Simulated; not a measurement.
Cd2Te: from a guess to a relaxed structure

Method: DFT PBE, scalar-relativistic, plane waves, PAW. Cutoff 420 eV, Gaussian smearing, Γ-centred meshes. Cell and atoms relax first on a coarse mesh, the cell is then made exact in the group found at 0.06 to 0.08 Å, and last on a converged mesh; the steps can't lower the symmetry of their start. No spin polarisation.

A trial structure of Cd2Te was built thus: species swapped into a database cell of NbS2 (R-3m, No. 166), with Te on the Nb sites and Cd on the S sites. Lengths were set from tabulated atomic sizes, so they are only a guess.

```
Cd Te
1.0
     1.81827    1.04978    6.47951
    -1.81827    1.04978    6.47951
     0.00000   -2.09956    6.47951
Cd Te
2 1
Direct
  0.25000 0.25000 0.25000
  0.75000 0.75000 0.75000
  0.00000 0.00000 0.00000
```

Energies over the elements count from the elements' standard structures at the same level, with no fitted energy shifts.

Problem. What does it relax into?

Solution. The symmetry stays R-3m (No. 166). The volume per atom grows by 19.0 %, from 24.7 to 29.4 Å³. The shortest distance goes from 2.65 Å (Cd–Te) to 3.08 Å (Cd–Cd). The ratio c/a of the conventional cell changes by a factor of 0.66. Conventional cell: a = 4.433 Å, c = 15.564 Å. Cd has 3 Cd at 3.08 Å, 3 Te at 3.09 Å and 1 Te at 3.45 Å; Te has 6 Cd at 3.09 Å and 2 Cd at 3.45 Å.

```cif
data_structure
_symmetry_space_group_name_H-M 'P 1'
_symmetry_Int_Tables_number 1
_cell_length_a 5.7850
_cell_length_b 5.7850
_cell_length_c 5.7850
_cell_angle_alpha 45.058
_cell_angle_beta 45.058
_cell_angle_gamma 45.058
_cell_volume 88.29
loop_
_atom_site_label
_atom_site_type_symbol
_atom_site_fract_x
_atom_site_fract_y
_atom_site_fract_z
_atom_site_occupancy
Cd1 Cd 0.22165 0.22165 0.22165 1
Cd2 Cd 0.77835 0.77835 0.77835 1
Te1 Te 0.00000 0.00000 0.00000 1
```

Problem. How does it come out in energy, and is it a metal?

Solution. The formation energy is −0.08 eV/atom. The gap on the 12×12×12 mesh of the 3-atom cell is 0 eV (a metal).

The last run used Gaussian smearing of 0.10 eV. These runs have no spin–orbit coupling, which can matter for Te. The reference form of Te is held partly by dispersion forces, which this level lacks. A structure relaxed within its symmetry needn't be a true minimum. Another cell of the same search, in P-3m1, lies 52 meV/atom lower, so this cell isn't the stable form at this level.

Cost: 3 of the runs behind this (PBE cell relaxation; inputs of 3 atoms) took 50 s to 2.7 min of wall time each, on one thread of Intel Xeon at 2.7 GHz. Launch command: `dft run input.yaml --threads 1 --pin off --max-ram 2560MiB --backend cpu --events-out ev --progress --plain --runs-dir out`. The hosts were shared with other jobs. The program was a development build.
